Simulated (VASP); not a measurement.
# CaS (rocksalt): one PBE0 single-point calculation in two programs

```cif
data_structure
_symmetry_space_group_name_H-M 'P 1'
_symmetry_Int_Tables_number 1
_cell_length_a 4.0276
_cell_length_b 4.0276
_cell_length_c 4.0276
_cell_angle_alpha 60.000
_cell_angle_beta 60.000
_cell_angle_gamma 60.000
_cell_volume 46.20
loop_
_atom_site_label
_atom_site_type_symbol
_atom_site_fract_x
_atom_site_fract_y
_atom_site_fract_z
_atom_site_occupancy
Ca1 Ca 0.00000 0.00000 0.00000 1
S1 S 0.50000 0.50000 0.50000 1
```

Datasets and cutoffs are each program's own. VASP's cell holds 16 valence electrons and the unnamed code's 16. The unnamed code's stress includes a Pulay correction; VASP's doesn't.

Cutoffs: 520 eV in VASP, 420 eV in the unnamed code. k meshes: 6×6×6 and 6×6×6.

```
                              VASP  unnamed
gap between bands v and c  4.10 eV  4.11 eV
         least direct gap  5.03 eV  5.04 eV
                 pressure  0.2 GPa  0.0 GPa
```

Band v is the last that the valence electrons fill when counted band by band, and c is the next. Levels in eV from the top of v, the unnamed code:

```tsv
point	v−1	v	c	c+1
Γ	0.00	0.00	5.86	6.21
X	-0.92	-0.92	4.11	7.84
W	-2.01	-1.71	6.88	6.88
K	-2.08	-1.13	5.56	8.63
L	-1.24	-1.24	6.88	8.40
```

VASP:

```tsv
point	v−1	v	c	c+1
Γ	0.00	0.00	5.86	6.21
X	-0.92	-0.92	4.10	7.83
W	-2.01	-1.72	6.88	6.88
K	-2.08	-1.14	5.56	8.63
L	-1.25	-1.25	6.88	8.41
```

Time and hardware: the PBE0 single point behind this (2 atoms in its input) needed 39 min on one MPI rank of Intel Xeon Platinum 8488C. Launch command: `mpirun -np 1 vasp_std`. The host was shared, so the time is rough.
